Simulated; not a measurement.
## Computed Hubbard U of ThH$_{2}$ under several protocols (linear response)

```cif
data_structure
_symmetry_space_group_name_H-M 'I4/mmm'
_symmetry_Int_Tables_number 139
_cell_length_a 4.1000
_cell_length_b 4.1000
_cell_length_c 5.0300
_cell_angle_alpha 90.000
_cell_angle_beta 90.000
_cell_angle_gamma 90.000
_cell_volume 84.55
loop_
_atom_site_label
_atom_site_type_symbol
_atom_site_symmetry_multiplicity
_atom_site_Wyckoff_symbol
_atom_site_fract_x
_atom_site_fract_y
_atom_site_fract_z
_atom_site_occupancy
Th1 Th 2 a 0.00000 0.00000 0.00000 1
H1 H 4 d 0.00000 0.50000 0.25000 1
```

Plane waves and PAW, scalar-relativistic (no spin–orbit coupling), 8×8×8 k-mesh, space group I4/mmm; spin: none. U acts on the Th 5f shell and is computed by perturbation theory on the q mesh given, once or until it repeats.

**Question.** Which U does each protocol give?

**Answer.** 
```csv
functional,mode,start,q mesh,projectors,cutoff (eV),U (eV),occupation in the last response cycle,gap with U
PBE,one shot,U = 0,2×2×2,all electron orthogonalised atomic,420,Th 5f: 2.05,0.48,zero (metallic on this mesh)
PBE,self-consistent,U = 0,2×2×2,all electron orthogonalised atomic,420,Th 5f: 1.73,0.36,zero (metallic on this mesh)
LDA,one shot,U = 0,2×2×2,all electron orthogonalised atomic,420,Th 5f: 2.07,0.48,zero (metallic on this mesh)
PBE,one shot,U = 0,2×2×2,all electron atomic,420,Th 5f: 1.37,0.80,zero (metallic on this mesh)
```

U is the difference of the inverse responses of the shell's occupation to a shift of its level, χ0⁻¹ − χ⁻¹. For the run that gives 1.37 eV: 1/(-0.3936) − 1/(-0.2562) = -2.54 + 3.90 = 1.36 eV (rounding, and the run's inverting the responses of all sites together, shift the last digit). χ0 is the response at fixed potentials; the self-consistent χ is smaller in size, because the electrons' repulsion opposes the change. With all else alike, changing the projectors from all electron orthogonalised atomic to all electron atomic moves U by -0.68 eV; changing the functional from PBE to LDA moves U by +0.02 eV; changing the mode from one shot to self-consistent moves U by -0.32 eV. The values for Th 5f spread over 0.7 eV, so a U holds for its own projectors and protocol alone. Of 5 runs of this kind 1 is left out: 1 repeats the settings of a row above.

Caveats: filled bands differ between k-points; the cell was built from a structure type's sites at the measured volume; the q mesh wasn't varied.

Run times: 4 timed runs behind this (inputs of 3 atoms) took 6.7 to 24 s of wall time each, on 4 threads of Arm Neoverse V2. Launch command: `dft run input.yaml --threads 4 --pin off --max-ram 6144MiB --backend cpu --events-out ev --progress --plain --runs-dir out`. The hosts were shared, and the program was a development build.
